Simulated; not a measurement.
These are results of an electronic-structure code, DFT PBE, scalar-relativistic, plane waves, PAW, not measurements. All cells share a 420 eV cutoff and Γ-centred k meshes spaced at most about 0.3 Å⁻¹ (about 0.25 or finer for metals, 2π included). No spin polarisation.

Each guess is relaxed in cell and atoms at zero pressure, on a coarse mesh first where it starts far from rest and then on a converged one. The steps can't lower the symmetry of the start, but it can rise. Energies are static (0 K, no zero-point motion).

Two unrelaxed guesses for HfSnTeS₃:

A.

```
CELL_PARAMETERS angstrom
5.93698 0.00000 0.00000
0.00000 4.83988 0.00000
-2.90225 0.00000 5.32801
ATOMIC_POSITIONS crystal
Hf 0.00000 0.00000 0.00000
Sn 0.00000 0.50000 0.50000
Te 0.50000 0.50000 0.00000
S 0.32627 0.00000 0.65177
S 0.67373 0.00000 0.34823
S 0.50000 0.50000 0.50000
```

B.

```
CELL_PARAMETERS angstrom
6.17781 0.00000 0.00000
-3.08890 5.35014 0.00000
0.00000 0.00000 4.79066
ATOMIC_POSITIONS crystal
Hf 0.66667 0.33333 0.00000
Sn 0.00000 0.00000 0.00000
Te 0.33333 0.66667 0.00000
S 0.16805 0.33610 0.50000
S 0.66390 0.83195 0.50000
S 0.16805 0.83195 0.50000
```

Question: Which guess leads to the lower structure, and by how much?

Answer: A ends lower, by 0.88 eV/atom. A: P2/m at 25.5 Å³/atom → Pmmm at 25.9 Å³/atom; B: P-6m2 at 26.4 Å³/atom → P-6m2 at 23.3 Å³/atom. Counting S or Te atoms around Hf and Sn (for each partner element, those within 1.25 times its shortest distance or 1.15 times the sum of covalent radii, where it is the nearest in units of that sum or under 1.3; a plus sign parts groups by distance over the sum of covalent radii), the end of A has Hf 2+4, Sn 6 and the end of B has Hf 3, Sn 3. End of A. Conventional cell: a = 3.881 Å, b = 4.744 Å, c = 8.448 Å. Around Hf lie 2 S at 2.42 Å and 4 Te at 3.06 Å; around Sn lie 2 S at 2.37 Å and 4 S at 2.65 Å; around Te lie 4 Hf at 3.06 Å; S on a site of symmetry mm2 has 1 Hf at 2.42 Å and 2 Sn at 2.65 Å; 1 more site not described. End of B. Conventional cell: a = 5.268 Å, c = 5.828 Å. Hf has 3 Te at 3.04 Å and 3 Sn at 3.04 Å; around Sn lie 3 Hf at 3.04 Å, 3 Te at 3.04 Å and 6 S at 3.30 Å; Te is surrounded by 3 Hf at 3.04 Å, 3 Sn at 3.04 Å and 6 S at 3.28 Å; S is surrounded by 4 S at 2.59–2.68 Å, 2 Te at 3.28 Å and 2 Sn at 3.30 Å.

Ends held by symmetry can be saddle points. Spin–orbit coupling, which can matter for Hf and Te, is left out.
